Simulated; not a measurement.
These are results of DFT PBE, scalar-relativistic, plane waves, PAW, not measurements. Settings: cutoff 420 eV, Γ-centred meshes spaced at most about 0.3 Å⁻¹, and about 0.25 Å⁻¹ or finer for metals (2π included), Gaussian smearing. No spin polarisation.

These are static total energies at zero pressure.

Compare these two cells of Sn4GeTe2, each relaxed at this level.

A.

```
Sn Ge Te
1.0
     2.17606    1.25635   12.98831
    -2.17606    1.25635   12.98831
     0.00000   -2.51270   12.98831
Sn Ge Te
4 1 2
Cartesian
  0.0000 0.0000 5.4010
  0.0000 0.0000 33.5640
  0.0000 0.0000 11.5902
  0.0000 0.0000 27.3747
  0.0000 0.0000 0.0000
  0.0000 0.0000 16.7327
  0.0000 0.0000 22.2322
```

B.

```
Sn Ge Te
1.0
     6.10410    0.00000    0.00000
     0.00000    6.10410    0.00000
     0.00000    0.00000    6.37723
Sn Ge Te
4 1 2
Direct
  0.28916 0.28916 0.17642
  0.28916 0.71084 0.82358
  0.71084 0.71084 0.17642
  0.71084 0.28916 0.82358
  0.00000 0.00000 0.00000
  0.00000 0.50000 0.50000
  0.50000 0.00000 0.50000
```

Problem. Which would you expect to be lower, and how large is the difference?

Solution. A is lower, by 73 meV/atom. A has space group R-3m (No. 166), 30.4 Å³/atom and no gap on its mesh; B has space group P-42m (No. 111), 33.9 Å³/atom and no gap. Counting Ge or Te atoms around Sn (for each partner element, those within 1.25 times its shortest distance or 1.15 times the sum of covalent radii, where it is the nearest in units of that sum or under 1.3; a slash parts the counts of unlike sites), A has Sn 3/6 and B has Sn 3. The denser one is the lower, and pressure would at first widen the difference. Both come from invented guesses.

These runs have no spin–orbit coupling, which can matter for Te. The zero gap of R-3m, P-42m may come from the functional, which often closes small gaps. Cells relaxed within their symmetry can be saddle points.
